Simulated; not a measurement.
A run of the program is set up as follows.

The input input.yaml:

```yaml
crystal:
  lattice:
    - [0.0, 3.05006681, 3.05006681]
    - [3.05006681, 0.0, 3.05006681]
    - [3.05006681, 3.05006681, 0.0]
  atoms:
    - { symbol: Ti, position: [0.5, 0.5, 0.5] }
    - { symbol: Te, position: [0.0, 0.0, 0.0] }
hamiltonian:
  xc: pbe
  pseudopotentials: { kind: paw }
kpoints:
  mp_grid: { grid: [8, 8, 8] }
scf:
  occupations: { method: fermi_dirac, width: 0.05 }
output:
  forces: true
  stress: true
  eigenvalues: true
  write_density: true
  write_potential: true
  elf: true
  volumetric_format: npy
relax:
  f_tol: 0.01
  max_steps: 40
```

Potentials or basis: built-in PAW.

Command:

```sh
$ dft run input.yaml --threads 2 --pin off --max-ram 5632MiB --backend cpu --events-out ev --progress --plain --runs-dir out
```

Task: Estimate the band gap on the k mesh.

Result: None (metal or under the smearing width).

Final structure:
```
Ti Te
1.0
     0.00000    3.05007    3.05007
     3.05007    0.00000    3.05007
     3.05007    3.05007    0.00000
Ti Te
1 1
Cartesian
  3.0501 3.0501 3.0501
  0.0000 0.0000 0.0000
```

Caveat: the relaxation stopped at its first step, so nothing moved. The run has no spin-orbit coupling, so splittings on Te are missing.

The PBE relaxation behind this (2 atoms in its input) took 1.9 s of wall time on 2 threads of Arm Neoverse V1, with a peak memory of 0.35 GiB. The host was shared, and the program was a development build.
